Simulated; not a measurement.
# What a trial cell of CoBr3 relaxes into

Computed with an electronic-structure code, DFT PBE, scalar-relativistic, plane waves, PAW. Cutoff 420 eV, Γ-centred k mesh, Gaussian smearing, collinear spin, first started from parallel moments.

The start puts CoBr3 on the anti-Li3N structure type (P6/mmm, No. 191), with Co in place of N, Br in place of Li, at a guessed volume.

```yaml
crystal:
  lattice:
    - [4.83962, 0.00000, 0.00000]
    - [-2.41981, 4.19124, 0.00000]
    - [0.00000, 0.00000, 5.10772]
  atoms:
    - { symbol: Co, position: [0.00000, 0.00000, 0.00000] }
    - { symbol: Br, position: [0.00000, 0.00000, 0.50000] }
    - { symbol: Br, position: [0.33333, 0.66667, 0.00000] }
    - { symbol: Br, position: [0.66667, 0.33333, 0.00000] }
```

Cell and atoms relax at zero pressure; the relaxation can't lower the symmetry of the start.

Formation energies are uncorrected and refer to the elements' standard structures at the same level.

Problem. Describe the relaxed structure.

Solution. It keeps P6/mmm (No. 191). The result has the Li3N structure. Conventional cell: a = 5.050 Å, c = 4.810 Å. Co has 2 Br at 2.40 Å and 6 Br at 2.92 Å; Br on Wyckoff site b (1 atom of the primitive cell) has 2 Co at 2.40 Å; around Br on Wyckoff site c (2 atoms of the primitive cell) lie 3 Br at 2.92 Å and 3 Co at 2.92 Å.

```cif
data_structure
_symmetry_space_group_name_H-M 'P6/mmm'
_symmetry_Int_Tables_number 191
_cell_length_a 5.0499
_cell_length_b 5.0499
_cell_length_c 4.8096
_cell_angle_alpha 90.000
_cell_angle_beta 90.000
_cell_angle_gamma 120.000
_cell_volume 106.22
loop_
_atom_site_label
_atom_site_type_symbol
_atom_site_symmetry_multiplicity
_atom_site_Wyckoff_symbol
_atom_site_fract_x
_atom_site_fract_y
_atom_site_fract_z
_atom_site_occupancy
Co1 Co 1 a 0.00000 0.00000 0.00000 1
Br1 Br 1 b 0.00000 0.00000 0.50000 1
Br2 Br 2 c 0.33333 0.66667 0.00000 1
```

Problem. What are its volume, energy, gap and moment?

Solution. The volume per atom is 26.55 Å³, the density is 4.67 g/cm³ and the energy over the elements is 0.15 eV/atom. The gap on the 12×12×10 mesh is 0 eV (a metal), the net moment per atom is 0.68 μB and the largest site moment is 2.29 μB.

The final run used a 12×12×10 mesh on its 4-atom cell and 0.10 eV smearing. For metals, differences of a few meV/atom aren't resolved. A structure relaxed within its symmetry needn't be a true minimum.

Cost: 2 runs of about 5.8 core-minutes in all, on Intel Xeon Platinum 8259CL (Skylake/Cascade Lake) (shared hosts).